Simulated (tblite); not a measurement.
## Ag2S: one setting at a time in tblite

Simulated with tblite 0.8.0. This is a test of settings. The cell was built from a prototype and was relaxed with r2SCAN in plane waves (unnamed code). Not every such cell is a known phase. All runs are without spin polarisation.

It is cubic, Fm-3m (No. 225); conventional cell a = 6.193 Å, 19.80 Å³ an atom. Around S lie 8 Ag at 2.68 Å; around Ag lie 4 S at 2.68 Å.

The base run uses GFN2-xTB on a cluster of 96 atoms.

```python
import json
from ase import Atoms
from ase.build import make_supercell
from ase.units import Bohr, GPa, Hartree
from tblite.interface import Calculator

atoms = Atoms(['S', 'Ag', 'Ag'],
              cell=[[0.0, 3.09666128, 3.09666128], [3.09666128, 0.0, 3.09666128], [3.09666128, 3.09666128, 0.0]],
              scaled_positions=[[0.0, 0.0, 0.0], [0.25, 0.25, 0.25], [0.75, 0.75, 0.75]],
              pbc=True)
cluster = make_supercell(atoms, [[-2, 2, 2], [2, -2, 2], [2, 2, -2]])
calc = Calculator('GFN2-xTB', cluster.numbers, cluster.positions / Bohr, lattice=cluster.cell[:] / Bohr, periodic=cluster.pbc)
calc.set('temperature', 0.02 / Hartree)
calc.set('max-iter', 150)
res = calc.singlepoint()
levels = res.get('orbital-energies') * Hartree
nv = round(res.get('orbital-occupations').sum() / 2)
cells = len(cluster) // len(atoms)
out = {'energy_per_cell': res.get('energy') * Hartree / cells, 'homo': levels[nv - 1], 'lumo': levels[nv],
       'stress': (-res.get('virial') * Hartree / cluster.get_volume() / GPa).tolist(), 'charges': res.get('charges')[:len(atoms)].tolist(), 'electrons': 2 * nv / cells}
json.dump(out, open('results.json', 'w'))
for key, value in out.items():
    print(key, value)
```

Command: `python run.py`. It took 11 s on 1 thread of Arm Neoverse V1, on a shared host, peak memory 0.19 GiB.

It converged with no gap at the points read and a pressure of 4.65 GPa (positive in compression). xTB was fitted to molecules, so gaps, charges and pressures of solids can be far off.

Each further run moved one setting: accuracy (scale of the thresholds); temperature (electronic temperature in eV); mixer-damping (damping of the charge mixer); max-iter (limit on cycles); cluster (size of the cluster in conventional cells). Changes are from the base run, which isn't itself converged in every setting; energies of another Hamiltonian, functional, basis or charge aren't compared, and those at a high electronic temperature are mostly its entropy term.

```tsv
setting	how it ended	gap change (eV)	energy change (meV/atom)	pressure change (GPa)	time (s)
accuracy = 10.0	converged	0.00	0.0	0.00	9.3
temperature = 0.3	converged	0.00	-24.8	0.32	11
mixer-damping = 0.1	converged	0.00	0.0	0.00	11
max-iter = 5 (poor on purpose)	not converged	–	–	–	10
cluster = 1x1x1 (poor on purpose)	converged	0.00	261.8	5.90	1.6
```

accuracy = 10.0 changes nothing that matters here. mixer-damping = 0.1 changes nothing that matters here. With max-iter = 5 the cycle ended unconverged.

The end of the log, shortened, for max-iter = 5:

```
------------------------------------------------------------
  cycle        total energy    energy error   density error
------------------------------------------------------------
      1     -357.8991883072  -3.5853118E+02   2.0602541E-01
      2     -358.4405492551  -5.4136095E-01   1.0606121E-01
      3     -358.4774911766  -3.6941921E-02   3.1609321E-02
      4     -358.4822225349  -4.7313584E-03   3.4223279E-03
      5     -358.4825072654  -2.8473050E-04   1.4042559E-03
------------------------------------------------------------
 total:                                   9.514 sec
tblite.exceptions.TBLiteRuntimeError: SCF not converged in 5 cycles
```

The runs are scalar-relativistic, without spin-orbit coupling.
